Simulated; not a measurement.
Steps from a short run of molecular dynamics on a 2×2×2 supercell (24 atoms) of PtS2 (fluorite), relaxed with r2SCAN; forces from PBEsol in a plane-wave code, 2×2×2 mesh, Fermi-Dirac smearing of 0.026 eV, Langevin thermostat and barostat (NPT), set at 300 K. Classical nuclei, no spin polarisation; a few dozen steps show the first response, not equilibrium. The structure comes from a prototype and may be hypothetical.

**Question.** At 6 fs the positions in Å are
```
cell (Å): 0.000 5.950 5.950; 5.950 0.000 5.950; 5.950 5.950 0.000
Pt   0.000  -0.015   0.002
S    1.510   1.523   1.477
S    4.485   4.437   4.462
Pt   2.971   2.985  -0.001
S    4.472   4.448   1.481
S    7.457   7.434   4.471
Pt   2.971   0.000   2.967
S    4.475   1.460   4.479
S    7.450   4.467   7.433
Pt   5.952   2.979   2.980
S    7.450   4.488   4.470
S   10.368   7.446   7.442
Pt   0.007   2.968   2.969
S    1.455   4.477   4.444
S    4.467   7.431   7.445
Pt   2.983   5.950   2.983
S    4.455   7.446   4.470
S    7.445  10.423   7.445
Pt   2.979   2.972   5.959
S    4.487   4.453   7.449
S    7.407   7.442  10.431
Pt   5.947   5.955   5.941
S    7.424   7.450   7.426
S   10.403  10.444  10.410
```
What are the forces, and how far does the free energy (smearing included) lie above that of step 0, with the atoms on their sites?

**Answer.** 0.9 meV an atom; forces in eV/Å:
```
cell (Å), as above: 0.000 5.950 5.950; 5.950 0.000 5.950; 5.950 5.950 0.000
Pt  -0.052   0.046  -0.138
S   -0.148  -0.101   0.112
S   -0.123   0.078  -0.008
Pt  -0.019   0.045   0.041
S    0.052   0.059   0.049
S   -0.120   0.109  -0.092
Pt   0.088   0.028   0.097
S   -0.068   0.109  -0.014
S    0.052   0.042   0.032
Pt  -0.026  -0.065   0.008
S   -0.051  -0.069  -0.068
S    0.148  -0.088   0.116
Pt  -0.003   0.128  -0.014
S    0.199  -0.043   0.041
S   -0.028  -0.054  -0.005
Pt  -0.091   0.025  -0.070
S    0.002  -0.098  -0.054
S    0.036   0.067  -0.072
Pt   0.010  -0.093   0.029
S   -0.060  -0.026  -0.084
S    0.134   0.042  -0.100
Pt   0.072   0.016   0.091
S    0.004   0.043   0.075
S   -0.009  -0.201   0.030
```

**Question.** At 18 fs the positions in Å are
```
cell (Å): 0.000 5.941 5.941; 5.941 0.000 5.941; 5.941 5.941 0.000
Pt   0.000  -0.048  -0.005
S    1.544   1.588   1.446
S    4.501   4.377   4.454
Pt   2.954   2.999  -0.007
S    4.491   4.421   1.448
S    7.463   7.429   4.469
Pt   2.956   0.007   2.950
S    4.500   1.410   4.500
S    7.446   4.480   7.410
Pt   5.938   2.981   2.976
S    7.463   4.514   4.461
S   10.258   7.442   7.446
Pt   0.015   2.948   2.953
S    1.389   4.499   4.402
S    4.463   7.406   7.439
Pt   2.991   5.938   2.989
S    4.441   7.449   4.471
S    7.440  10.434   7.443
Pt   2.980   2.956   5.968
S    4.510   4.417   7.452
S    7.323   7.447  10.439
Pt   5.930   5.956   5.909
S    7.388   7.482   7.389
S   10.356  10.480  10.382
```
What are the forces, and how far does the free energy (smearing included) lie above that of step 0, with the atoms on their sites?

**Answer.** 6.7 meV an atom; forces in eV/Å:
```
cell (Å), as above: 0.000 5.941 5.941; 5.941 0.000 5.941; 5.941 5.941 0.000
Pt  -0.117   0.103  -0.294
S   -0.401  -0.284   0.383
S   -0.323   0.289  -0.029
Pt  -0.005   0.183   0.031
S    0.085   0.110   0.181
S   -0.233   0.245  -0.243
Pt   0.223   0.059   0.177
S   -0.277   0.208  -0.028
S    0.174   0.166   0.074
Pt  -0.028  -0.184  -0.016
S   -0.195  -0.109  -0.105
S    0.475  -0.259   0.299
Pt  -0.009   0.290  -0.065
S    0.566  -0.101   0.082
S   -0.065  -0.162   0.016
Pt  -0.287   0.082  -0.193
S   -0.030  -0.331  -0.135
S    0.107   0.212  -0.238
Pt  -0.037  -0.139   0.039
S   -0.116  -0.063  -0.198
S    0.432   0.088  -0.227
Pt   0.149   0.034   0.274
S   -0.025   0.052   0.148
S   -0.062  -0.488   0.068
```

**Question.** At 72 fs the positions in Å are
```
cell (Å): 0.000 5.871 5.871; 5.871 0.000 5.871; 5.871 5.871 0.000
Pt  -0.033  -0.109  -0.093
S    1.539   1.636   1.469
S    4.308   4.226   4.318
Pt   2.808   3.050  -0.093
S    4.479   4.313   1.312
S    7.325   7.487   4.396
Pt   2.848  -0.001   2.867
S    4.381   1.362   4.622
S    7.355   4.636   7.273
Pt   5.809   2.940   2.927
S    7.256   4.636   4.386
S   10.247   7.278   7.477
Pt   0.049   2.887   2.901
S    1.433   4.507   4.239
S    4.424   7.156   7.429
Pt   2.957   5.864   2.936
S    4.229   7.229   4.486
S    7.408  10.456   7.260
Pt   2.915   2.918   5.967
S    4.405   4.209   7.286
S    7.152   7.589  10.248
Pt   5.870   5.952   5.801
S    7.179   7.658   7.208
S   10.110  10.298  10.107
```
What are the forces, and how far does the free energy (smearing included) lie above that of step 0, with the atoms on their sites?

**Answer.** -6.7 meV an atom; forces in eV/Å:
```
cell (Å), as above: 0.000 5.871 5.871; 5.871 0.000 5.871; 5.871 5.871 0.000
Pt   0.140   0.309   0.324
S   -0.077   0.350  -0.054
S   -0.021   0.030  -0.211
Pt   0.392  -0.236   0.229
S   -0.130  -0.378  -0.132
S   -0.505   0.119   0.040
Pt   0.250   0.627   0.311
S   -0.597  -0.277  -0.173
S    0.369   0.303  -0.343
Pt  -0.390   0.371  -0.459
S   -0.471  -0.076  -0.608
S    0.217  -0.533   0.459
Pt  -0.498   0.418  -0.292
S   -0.542   0.447   0.104
S    0.294  -0.105   0.316
Pt  -0.119   0.149   0.148
S   -0.055  -0.092   0.263
S   -0.049   0.077  -0.531
Pt   0.337   0.336  -0.681
S    0.741  -0.140  -0.117
S    0.510  -0.445   0.304
Pt  -0.169  -0.031   0.436
S   -0.022  -0.408   0.504
S    0.396  -0.815   0.160
```

**Question.** At 108 fs the positions in Å are
```
cell (Å): 0.000 5.902 5.902; 5.902 0.000 5.902; 5.902 5.902 0.000
Pt  -0.042  -0.161  -0.125
S    1.595   1.748   1.391
S    4.158   4.239   4.226
Pt   2.742   3.136  -0.133
S    4.561   4.235   1.163
S    7.182   7.757   4.480
Pt   2.829  -0.029   2.914
S    4.206   1.403   4.802
S    7.481   4.791   7.117
Pt   5.832   2.995   2.950
S    7.024   4.772   4.241
S   10.515   7.071   7.737
Pt   0.066   2.926   2.889
S    1.393   4.579   4.262
S    4.560   7.160   7.713
Pt   2.978   5.892   2.951
S    4.082   7.211   4.619
S    7.556  10.546   7.195
Pt   2.900   2.946   6.006
S    4.591   4.046   7.180
S    7.284   7.715  10.213
Pt   5.880   6.008   5.819
S    7.229   7.748   7.317
S   10.191  10.168  10.144
```
What are the forces, and how far does the free energy (smearing included) lie above that of step 0, with the atoms on their sites?

**Answer.** -46.2 meV an atom; forces in eV/Å:
```
cell (Å), as above: 0.000 5.902 5.902; 5.902 0.000 5.902; 5.902 5.902 0.000
Pt  -0.058   0.822   0.587
S   -0.157   0.078   0.762
S    0.105  -0.419  -0.476
Pt   1.372  -0.789   0.263
S   -0.078  -0.517   0.005
S   -0.045  -1.049   0.485
Pt   0.594   0.850   0.503
S   -0.141  -1.258  -0.288
S    0.550   0.262  -0.065
Pt  -0.572   0.496  -0.368
S    0.274   0.032  -1.025
S    0.668  -0.190  -0.238
Pt  -0.796   0.264  -0.435
S   -0.674   0.825  -0.756
S   -0.046  -0.805  -0.019
Pt  -0.808  -0.054   0.447
S    0.153  -0.353   0.926
S    0.259   0.575  -0.242
Pt  -0.067   0.449  -0.621
S    0.565   0.467  -0.218
S   -0.593  -0.306   0.444
Pt  -0.463   0.623   0.591
S    0.608  -0.556   0.362
S   -0.648   0.551  -0.624
```

The PBEsol dynamics run behind this (24 atoms in its input) took 4.8 min of wall time on 4 threads of Arm Neoverse V2, with a peak memory of 2 GiB. Launch command: `dft run input.yaml --threads 4 --pin off --max-ram 3686MiB --backend cpu --events-out ev --progress --plain --runs-dir out`. The host was shared, so the time is rough. The program was a development build.
